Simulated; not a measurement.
These are results of an electronic-structure code, DFT PBE, scalar-relativistic, plane waves, PAW, not measurements. All cells share a 420 eV cutoff and Γ-centred k meshes spaced at most about 0.3 Å⁻¹ (about 0.25 or finer for metals, 2π included). Collinear spin in cells that started with moments and kept them past the coarse steps, no spin elsewhere.

Temperature and zero-point effects are left out.

Two forms of TaBr5 were relaxed alike.

A. (site moments Ta 2.5 μB)

```
Ta Br
1.0
     8.14427    0.00000    0.00000
     0.00000    8.14427    0.00000
     0.00000    0.00000    3.40314
Ta Br
1 5
Direct
  0.00000 0.00000 0.50000
  0.85129 0.50000 0.50000
  0.14871 0.50000 0.50000
  0.50000 0.85129 0.50000
  0.50000 0.14871 0.50000
  0.50000 0.50000 0.50000
```

B. (site moments Ta 2.2; Br -0.1 μB)

```
Ta Br
1.0
     0.00000    4.27680    4.27680
     4.27680    0.00000    4.27680
     4.27680    4.27680    0.00000
Ta Br
1 5
Direct
  0.00000 0.00000 0.00000
  0.12285 0.62572 0.62572
  0.62572 0.12285 0.62572
  0.25000 0.25000 0.25000
  0.62572 0.62572 0.12285
  0.62572 0.62572 0.62572
```

Problem. Which is lower in energy, and by how much?

Solution. A is lower, by 42 meV/atom. A has space group P4/mmm (No. 123), 37.6 Å³/atom and no gap on its mesh; B has space group F-43m (No. 216), 26.1 Å³/atom and no gap. Counting Br atoms around Ta (those within 1.25 times the shortest such distance or 1.15 times the sum of covalent radii, 1.27 where that leaves under three; the shortest distance is added where it exceeds 1.18 times the sum of covalent radii), A has Ta 8 from 4.2 Å and B has Ta 16 from 3.5 Å. A holds Br–Br pairs (shortest 2.42 Å); in B the shortest Br–Br distance is 3.01 Å. The lower one is the more open, so pressure narrows the difference. Even the lower one lies +1.04 eV/atom against the reference forms of the elements (uncorrected), so neither is stable at this level. In A, around Ta lie 2 Ta at 3.40 Å and 8 Br at 4.25 Å; Br on a site of symmetry m2m is surrounded by 1 Br at 2.42 Å, 1 Br at 2.86 Å, 2 Br at 3.40 Å, 4 Br at 4.05–4.18 Å and 2 Ta at 4.25 Å; around Br on a site of symmetry 4/mmm lie 4 Br at 2.86 Å and 2 Br at 3.40 Å. In B, Ta has 16 Br at 3.54–3.70 Å; Br on a site of symmetry 3m has 6 Br at 3.01–3.04 Å, 3 Ta at 3.54 Å and 3 Br at 3.55 Å; Br on a site of symmetry -43m is surrounded by 12 Br at 3.55 Å and 4 Ta at 3.70 Å. Both come from invented guesses. A third cell relaxed alike, in P-6m2, lies 1.06 eV/atom below the lower of the two. The part of the Crystallography Open Database at hand lists TaBr5 in space group No. 12, which no cell shown has.

Weakly bound directions are ill-defined at this level, which has no dispersion term (P4/mmm), and this can change margins and order among such cells. These runs have no spin–orbit coupling, which can matter for Ta. Another magnetic order may lie lower. Cells relaxed within their symmetry can be saddle points.

Timing: 3 of the runs behind this (PBE cell relaxation; inputs of 6 atoms) needed 34 s to 4.1 min of wall time each, on one thread of Intel Xeon Gold 6455B (Sapphire Rapids). Launch command: `dft run input.yaml --threads 1 --pin off --max-ram 2560MiB --backend cpu --events-out ev --progress --plain --runs-dir out`. The hosts were shared, so the times are rough. The program was a development build.
